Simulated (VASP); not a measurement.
# From VASP inputs to the unnamed code: CdO (distorted zincblende)

INCAR

```
GGA = CA
IBRION = -1
EDIFF = 1E-7
SIGMA = 0.02
ISIF = 2
PREC = Accurate
NELM = 120
LCHARG = .FALSE.
NBANDS = 16
NSW = 0
LREAL = .FALSE.
LASPH = .TRUE.
ENCUT = 520
LWAVE = .FALSE.
ISMEAR = -1
```

KPOINTS

```
KPOINTS created by Atomic Simulation Environment
0
Gamma
8 8 8
0 0 0
```

POSCAR

```
Cd O
 1.0000000000000000
     0.0445000000000000    2.5623999999999998    2.6025000000000000
     2.5512999999999999    0.0194000000000000    2.6276000000000002
     2.5484000000000000    2.5847000000000002    0.0223000000000000
 Cd  O
   1   1
Cartesian
  5.0439013299999997  2.6144089800000003  2.6465060600000001
  1.2334907900000001  1.2375442500000000  1.4175687300000002
```

VASP ran with the recommended LDA PAW datasets (18 valence electrons in the cell).

**Question.** Write an unnamed-code input for this cell and level of theory.

**Answer.** 

```yaml
crystal:
  lattice:
    - [0.0445, 2.5624, 2.6025]
    - [2.5513, 0.0194, 2.6276]
    - [2.5484, 2.5847, 0.0223]
  atoms:
    - { symbol: Cd, position: [0.0126, 0.9863, 0.9916] }
    - { symbol: O, position: [0.2702, 0.2701, 0.2089] }
kpoints:
  mp_grid: { grid: [8, 8, 8] }
hamiltonian:
  xc: lda
scf:
  occupations: { method: fermi_dirac, width: 0.02 }
  n_extra_bands: 4
output:
  forces: true
  stress: true
  eigenvalues: true
```

Other inputs would serve too.

```csv
,VASP,unnamed code
gap between bands v and c on the k mesh,0.06 eV,0.06 eV
least direct gap on the k mesh,0.06 eV,0.06 eV
pressure,-6.0 GPa,-7.3 GPa
largest force,0.71 eV/Å,0.64 eV/Å
```

Each program uses its own PAW datasets. VASP's cell holds 18 valence electrons and the unnamed code's 26. LDA means the Perdew–Zunger form with relativistic exchange in VASP and the Perdew–Wang form in the unnamed code. The unnamed code's stress includes a Pulay correction; VASP's doesn't.

Cost: the LDA single point behind this (2 atoms in its input) took 89 s of wall time on one MPI rank of Intel Xeon Platinum 8488C. The command was `mpirun -np 1 vasp_std`. The host was shared, so the time is rough.
